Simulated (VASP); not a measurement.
Runs of VASP 6.6.1 on NdN. It takes space group Fm-3m (No. 225, cubic). The conventional cell has a = 5.132 Å, b = 5.132 Å, c = 5.132 Å, α = 90.00°, β = 90.00°, γ = 90.00°. Nd (site symmetry m-3m) has 6 N at 2.57 Å as nearest neighbours. N (site symmetry m-3m) is surrounded by 6 Nd at 2.57 Å. The cell comes from a database or a generator and needn't be the stable form of this composition.

```csv
level,pressure (GPa),moment (μB)
r2SCAN,-1.8,3.00
PBEsol,(c),2.98
AM05,-11.0,3.00
TPSS,-2.4,2.99
LDA,-14.3,2.99
revPBE,-0.1,2.99
RPBE,(b),3.00
BLYP,3.8,3.00
PW91,-2.4,2.98
SCAN,(a),3.00
```

Alike in all rows: task band structure; potentials or basis VASP PAW PBE potentials, release 64 (Nd, N); spin collinear, ferromagnetic start; cell as given; k mesh 7 × 7 × 7; cutoff (eV) 520; smearing fermi-dirac 0.05 eV.

Problem. Estimate the missing entries.

Solution. (a) -2.6; (b) 0.8; (c) -9.0.

Caveats: the magnetic or orbital state may not be the lowest; the PAW data sets were made with another functional, which shifts forces and pressure a little.

Runs at the PBE level aren't shown here.

Time and hardware: 10 timed runs behind this (inputs of 2 atoms) took 2.5 to 9.7 min of wall time each (median 3.4 min), on one MPI rank of Intel Xeon Platinum 8375C (Ice Lake). Among them: AM05 band structure, 2.5 min; r2SCAN band structure, 9.7 min. This isn't a like-for-like benchmark. The hosts were shared with other jobs.
